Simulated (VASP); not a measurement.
A run of VASP 6.6.1:

Contents of INCAR:

```
PREC     = Accurate       # precision mode
ENCUT    = 520            # plane-wave cutoff, eV
EDIFF    = 1E-6           # SCF threshold, eV
ISMEAR   = 0              # smearing method
SIGMA    = 0.05           # smearing width, eV
LREAL    = F              # projectors in reciprocal space
LASPH    = T              # aspherical terms in the spheres
NELM     = 150            # most SCF steps
ALGO     = Normal         # electronic algorithm
ISIF     = 2              # what is computed and relaxed
LWAVE    = F              # write WAVECAR
LCHARG   = F              # write CHGCAR
ISPIN    = 2              # spin polarisation
MAGMOM   = 3 -3 0 0 0 0 0 0 # initial moments
LORBIT   = 11             # projections on sites
LMAXMIX  = 4              # l up to which the mixer works
LDAU     = T              # DFT+U
LDAUTYPE = 2            
LDAUL    = 2 -1           # shell
LDAUU    = 6 0            # U, eV
LDAUJ    = 0 0          
LDAUPRINT= 1            
METAGGA  = R2SCAN         # meta-GGA
LMIXTAU  = T            
NBANDS   = 43             # bands
```

File KPOINTS:

```
regular mesh
0
Gamma
  4 4 4
```

File POSCAR:

```
FeF3
1.0
    0.0000000000      3.9761597000      3.9761597000
    3.9761597000      0.0000000000      3.9761597000
    3.9761597000      3.9761597000      0.0000000000
Fe F
2 6
Direct
    0.0000000000      0.0000000000      0.0000000000
    0.5000000000      0.5000000000      0.5000000000
    0.7500000000      0.2500000000      0.2500000000
    0.2500000000      0.7500000000      0.7500000000
    0.2500000000      0.2500000000      0.7500000000
    0.7500000000      0.7500000000      0.2500000000
    0.2500000000      0.7500000000      0.2500000000
    0.7500000000      0.2500000000      0.7500000000
```

Potentials or basis: VASP PAW PBE potentials, release 64 (Fe, F).

Run with:

```bash
$ cat potpaw_PBE.64/Fe/POTCAR potpaw_PBE.64/F/POTCAR > POTCAR
$ mpirun -np 1 vasp_std > vasp.out
```

Hardware: 1 thread of Intel(R) Xeon(R) 6975P-C (Granite Rapids), on a shared host.

Task: How long does it take, and how much memory?

Result: Wall time 4.3 min on 1 thread of Intel(R) Xeon(R) 6975P-C (Granite Rapids), with other jobs on the host, peak memory 0.37 GiB. Counts: scf iterations 21, k points 8.
